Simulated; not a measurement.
GdBi: frozen-core PAW against all-electron methods

```xyz
2
Lattice="0.0000 3.2036 3.2036 3.2036 0.0000 3.2036 3.2036 3.2036 0.0000" Properties=species:S:1:pos:R:3 pbc="T T T"
Gd    0.0000    0.0000    0.0000
Bi    3.2036    3.2036    3.2036
```

Atom numbers follow the list: Gd1, Bi2.

The conventional cell has a = 6.407 Å, b = 6.407 Å, c = 6.407 Å, α = 90.00°, β = 90.00°, γ = 90.00°. Around Gd (atom 1) lie 6 Bi at 3.20 Å. Bi (atom 2) is surrounded by 6 Gd at 3.20 Å.

The structure comes from a relaxation in the same program, started in the rocksalt type, and has space group Fm-3m. Whether it is a known phase or the ground state wasn't checked.

Semilocal functionals without a Hubbard term describe localised f shells poorly; where the shell is localised, the real material differs.

The magnetic state is the one reached from the start moments; no search over orders was made, so it needn't be the ground state.

No spin–orbit coupling, which matters for the heavy atoms here.

All numbers are computed: DFT, PBE, PAW with the program's default frozen-core files, scalar-relativistic; DFT, PBE, all-electron LAPW, scalar-relativistic.

For PAW: a Γ-centred 11×11×11 k mesh, Fermi–Dirac smearing of 0.05 eV, cutoff 420 eV, spin-polarised from start moments Gd1 7 μB. LAPW targets a basis error of 0.25 meV/atom. The runs share mesh, smearing and spin set-up. Plane-wave (PAW) pressures include the program's estimate of the Pulay term.

Stress and pressure are positive in compression.

Levels count from the Fermi level.

PAW results:

```json
{"quantity": "pressure (GPa)", "PAW": "-0.01"}
{"quantity": "moment of the cell (μB)", "PAW": "6.981"}
{"quantity": "highest filled spin-up level at K (eV)", "PAW": "-1.224"}
{"quantity": "lowest empty spin-up level at K (eV)", "PAW": "0.906"}
{"quantity": "highest filled spin-up level at Γ (eV)", "PAW": "-4.781"}
{"quantity": "lowest empty spin-up level at Γ (eV)", "PAW": "0.940"}
{"quantity": "highest filled spin-up level at L (eV)", "PAW": "-1.778"}
{"quantity": "lowest empty spin-up level at L (eV)", "PAW": "2.488"}
```

(1) What does full-potential LAPW give for the same quantities?

Results:

(1) 
```csv
quantity,LAPW
pressure (GPa),0.00
moment of the cell (μB),6.980
highest filled spin-up level at K (eV),-1.224
lowest empty spin-up level at K (eV),0.908
highest filled spin-up level at Γ (eV),-4.781
lowest empty spin-up level at Γ (eV),0.943
highest filled spin-up level at L (eV),-1.777
lowest empty spin-up level at L (eV),2.491
```

Of two timed runs behind this (inputs of 2 atoms), the shorter took 24 s of wall time and the longer 82 s, on one thread of Intel Xeon Platinum 8488C (Sapphire Rapids). Launch command: `dft run input.yaml --threads 1 --pin off --max-ram 3072MiB --backend cpu --events-out ev --progress --plain --runs-dir out`. The hosts were shared with other jobs. The program was a development build.
